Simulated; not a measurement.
Runs of the program on CoP. It takes space group P4/mmm (No. 123, tetragonal). The conventional cell has a = 2.739 Å, b = 2.739 Å, c = 2.960 Å, α = 90.00°, β = 90.00°, γ = 90.00°. Co (site symmetry 4/mmm) is surrounded by 8 P at 2.44 Å and 4 Co at 2.74 Å. Around P (site symmetry 4/mmm) lie 8 Co at 2.44 Å and 4 P at 2.74 Å. The cell was built by a generator and needn't be a form met in nature.

```tsv
task	level	cell	cutoff (eV)	points for each segment of the path	gap on the mesh (eV)	pressure (GPa)	moment (μB)	relaxed volume (Å³/atom)
band structure	HSE03	as given	420	4	none	-3.9	(a)	-
relaxation of cell and atoms	HSE03	relaxed	420	-	none	0.0	0.64	10.77
relaxation of cell and atoms	PBEsol0	relaxed	420	-	none	0.0	0.26	(c)
single point	PBEsol0	as given	420	-	none	-17.1	0.26	-
band structure	HSEsol	as given	420	4	none	-10.4	(b)	-
single point	r2SCAN0	as given	500	-	none	-8.9	0.71	-
single point	r2SCANh	as given	500	-	none	-5.6	0.71	-
relaxation of cell and atoms	HSE06	relaxed	420	-	none	0.0	0.64	10.73
```

Alike in all rows: potentials or basis built-in PAW; spin collinear, ferromagnetic start; k mesh 5 × 5 × 5; smearing fermi-dirac 0.05 eV; the mesh is coarse, so values aren't converged.

Task: Fill in the values left out.

Result: (a) 0.88; (b) 0.84; (c) 10.28.

Caveats: all runs use coarse meshes; the magnetic or orbital state may not be the lowest; the PAW data sets come from PBE, with cores solved anew for the run's functional, which leaves a small shift of forces and pressure; a cell with one magnetic atom can't hold antiferromagnetic order, which such compounds often take (some runs); the thresholds are loose for stress (some runs); the plane-wave basis is chosen anew once the cell has moved, so the energies of steps on either side of that aren't comparable (some runs); so large a pressure means that the cell lies far from this level's equilibrium, or that cutoff or potentials fall short (some runs).

A gap of «none» marks a metal or a gap under the smearing width.

Run times: 8 timed runs behind this (inputs of 2 atoms) needed 40 s to 4.7 min of wall time each (median 2 min), on 2 threads of various AMD EPYC and Arm Neoverse processors, plus one NVIDIA H100 GPU for 5 of the runs. For example: r2SCAN0 single point, 40 s on 2 threads; HSE03 band structure, 71 s on one NVIDIA H100 GPU, with 2 threads; HSE06 cell relaxation, 2.7 min on one NVIDIA H100 GPU, with 2 threads; HSE03 cell relaxation, 4.7 min on one NVIDIA H100 GPU, with 2 threads. This isn't a like-for-like benchmark. The hosts were shared, so the times are rough. The program was a development build.
